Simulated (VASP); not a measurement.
Crystal: HfTaN3.

```
Hf Ta N
1.0
     2.74501    1.61107    4.91524
    -2.70652    1.51331    4.92526
    -0.06542   -3.07947    4.90579
Hf Ta N
2 2 6
Direct
  0.70340 0.71714 0.72590
  0.23017 0.20281 0.20085
  0.50487 0.49800 0.50141
  0.99828 0.00474 0.98932
  0.78501 0.40181 0.12683
  0.11766 0.81881 0.39007
  0.40097 0.12245 0.79616
  0.88014 0.30085 0.63906
  0.60904 0.90370 0.31693
  0.29578 0.63167 0.88180
```

The cell was built by a generator and needn't be a form met in nature.

```yaml
Program: VASP 6.6.1
Task: relaxation of cell and atoms
Functional: PBE
Potentials_or_basis: VASP PAW PBE potentials, release 64 (Hf_pv, Ta_pv, N)
Cutoff: 520 eV
k_mesh: 4 × 4 × 4
Occupations: gaussian, width 0.05 eV
Spin: no spin polarisation
```

At the start: pressure -3.3 GPa; volume 12.43 Å³/atom.

How do energy, volume and symmetry change on relaxing?

Over 22 steps the energy falls by 61.8 meV/atom and the volume is 12.18 Å³/atom (-2.0 %); space group R3c (No. 161, to 0.05 Å).

Step by step:
```tsv
step	energy change (eV)	largest force (eV/Å)	pressure (GPa)	volume (Å³)
1	0.0000	1.8478	-3.31	124.34
2	-0.3761	1.8763	6.19	119.65
3	-0.4923	0.9472	2.00	121.14
4	-0.5845	0.3455	-2.11	122.99
5	-0.5857	0.3288	-1.74	122.79
6	-0.5975	0.3039	1.98	121.07
7	-0.6028	0.2382	0.61	121.67
8	-0.6104	0.1198	-0.19	121.96
9	-0.6106	0.1330	-0.31	122.00
10	-0.6138	0.0813	0.11	121.76
11	-0.6138	0.0827	0.18	121.74
12	-0.6151	0.0680	-0.11	121.87
13	-0.6153	0.0710	-0.26	121.93
14	-0.6163	0.0537	0.05	121.76
15	-0.6164	0.0585	0.20	121.70
16	-0.6171	0.0395	0.02	121.80
17	-0.6172	0.0483	-0.10	121.84
18	-0.6177	0.0301	0.00	121.78
19	-0.6177	0.0410	0.06	121.75
20	-0.6180	0.0334	0.04	121.77
21	-0.6180	0.0366	0.02	121.78
22	-0.6181	0.0168	-0.04	121.81
```

Final structure:
```yaml
crystal:
  lattice:
    - [2.69480, 1.55673, 4.83382]
    - [-2.69925, 1.55563, 4.83701]
    - [-0.00350, -3.11413, 4.83539]
  atoms:
    - { symbol: Hf, position: [0.71087, 0.71819, 0.71486] }
    - { symbol: Hf, position: [0.21097, 0.21786, 0.21493] }
    - { symbol: Ta, position: [0.49548, 0.50259, 0.49905] }
    - { symbol: Ta, position: [0.99537, 0.00246, 0.99916] }
    - { symbol: N, position: [0.78815, 0.40180, 0.12897] }
    - { symbol: N, position: [0.12445, 0.79629, 0.39864] }
    - { symbol: N, position: [0.39374, 0.13241, 0.79267] }
    - { symbol: N, position: [0.89366, 0.29627, 0.62888] }
    - { symbol: N, position: [0.62456, 0.90168, 0.29270] }
    - { symbol: N, position: [0.28805, 0.63242, 0.89846] }
```

Time and hardware: the PBE cell relaxation behind this (10 atoms in its input) took 8.3 min (wall time) on 2 MPI ranks of Intel Xeon Platinum 8488C (Sapphire Rapids). Launch command: `mpirun -np 2 vasp_std > vasp.out`. The host was shared, so the time is rough.
